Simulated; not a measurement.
All numbers below come from an electronic-structure code, DFT PBE, scalar-relativistic, plane waves, PAW. Settings: cutoff 420 eV, Γ-centred meshes spaced at most about 0.3 Å⁻¹, and about 0.25 Å⁻¹ or finer for metals (2π included), Gaussian smearing. No spin polarisation.

Each guess is relaxed in cell and atoms at zero pressure, on a coarse mesh first where it starts far from rest and then on a converged one. The steps can't lower the symmetry of the start, but it can rise. Energies are static (0 K, no zero-point motion).

Two unrelaxed guesses for Sc₂BP₃:

Guess 1.

```yaml
crystal:
  lattice:
    - [3.60486, 0.00000, 0.00000]
    - [0.00000, 3.60486, 0.00000]
    - [0.00000, 0.00000, 7.95266]
  atoms:
    - { symbol: Sc, position: [0.50000, 0.00000, 0.73919] }
    - { symbol: Sc, position: [0.00000, 0.50000, 0.26081] }
    - { symbol: B, position: [0.50000, 0.50000, 0.00000] }
    - { symbol: P, position: [0.50000, 0.00000, 0.38377] }
    - { symbol: P, position: [0.00000, 0.50000, 0.61623] }
    - { symbol: P, position: [0.00000, 0.00000, 0.00000] }
```

Guess 2.

```yaml
crystal:
  lattice:
    - [3.63717, 0.00000, 0.00000]
    - [0.00000, 3.63717, 0.00000]
    - [0.00000, 0.00000, 8.56059]
  atoms:
    - { symbol: Sc, position: [0.50000, 0.00000, 0.14331] }
    - { symbol: Sc, position: [0.00000, 0.50000, 0.85669] }
    - { symbol: B, position: [0.50000, 0.50000, 0.50000] }
    - { symbol: P, position: [0.00000, 0.00000, 0.29334] }
    - { symbol: P, position: [0.00000, 0.00000, 0.70666] }
    - { symbol: P, position: [0.50000, 0.50000, 0.00000] }
```

Question: Which guess leads to the lower structure, and by how much?

Answer: Guess 1 ends lower, by 0.61 eV/atom. Guess 1: P-4m2 at 17.2 Å³/atom → P-4m2 at 14.6 Å³/atom; Guess 2: P-4m2 at 18.9 Å³/atom → P-4m2 at 21.5 Å³/atom. The shortest distance is 2.29 Å (B–P) in the end of guess 1 and 2.07 Å (P–P) in the end of guess 2. The end of guess 2 holds P–P pairs (shortest 2.07 Å); in the end of guess 1 the shortest P–P distance is 2.65 Å, near bonding range too. End of guess 1. Conventional cell: a = 3.238 Å, c = 8.380 Å. Sc has 2 B at 2.65 Å, 7 P at 2.65–2.77 Å and 4 Sc at 3.24 Å; B has 4 P at 2.29 Å and 4 Sc at 2.65 Å; around P on a site of symmetry 2mm lie 4 P at 2.65 Å, 5 Sc at 2.70–2.77 Å and 4 P at 3.24 Å; 1 more site not described. End of guess 2. Conventional cell: a = 3.882 Å, c = 8.549 Å. Sc has 4 P at 2.52–2.54 Å and 2 B at 3.27 Å; B is surrounded by 8 P at 2.93 Å and 4 Sc at 3.27 Å; P on a site of symmetry 2mm is surrounded by 1 P at 2.07 Å, 2 Sc at 2.52 Å and 4 B at 2.93 Å; 1 more site not described.

Cells without such a test can be saddle points. Shaken at random and relaxed again, the end of guess 1 falls into a cell with space group Pm (No. 6), 187 meV/atom lower and the lowest form computed, so it is a saddle point or a shallow minimum. Some types were kept out of the candidates beforehand, so the set may lack a known form.
